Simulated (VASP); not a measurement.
A run of VASP 6.6.1 is set up as follows.

The input INCAR:

```
SYSTEM = RuN
PREC = Accurate ; ENCUT = 520
EDIFF = 1E-8 ; ISMEAR = -1
SIGMA = 0.08 ; LREAL = .FALSE.
LASPH = .TRUE. ; NELM = 100
ALGO = Normal ; ISIF = 2
LWAVE = .FALSE. ; LCHARG = .FALSE.
GGA = PE ; LEFG = .TRUE.
NBANDS = 16
```

KPOINTS

```
regular mesh
0
G
  14 14 14
  0 0 0
```

File POSCAR:

```
RuN
1.0
    0.0000000000      2.1161337629      2.1161337629
    2.1161337629      0.0000000000      2.1161337629
    2.1161337629      2.1161337629      0.0000000000
Ru N
1 1
Direct
    0.0000000000      0.0000000000      0.0000000000
    0.5000000000      0.5000000000      0.5000000000
```

Potentials or basis: VASP PAW PBE potentials, release 64 (Ru_pv, N).

Command:

```sh
$ cat potpaw_PBE.64/Ru_pv/POTCAR potpaw_PBE.64/N/POTCAR > POTCAR
$ mpirun -np 1 vasp_std > vasp.out
```

(1) Predict the band gap on the k mesh.

(2) Estimate the pressure.

Answers

(1) none (metal or under the smearing width).

(2) 17.6 GPa.

Caveat: so large a pressure means that the cell lies far from this level's equilibrium, or that cutoff or potentials fall short.

Timing: the VASP run behind this (2 atoms in its input) took 13 s of wall time on one MPI rank of Intel Xeon 6975P-C (Granite Rapids). The host was shared, so the time is rough.
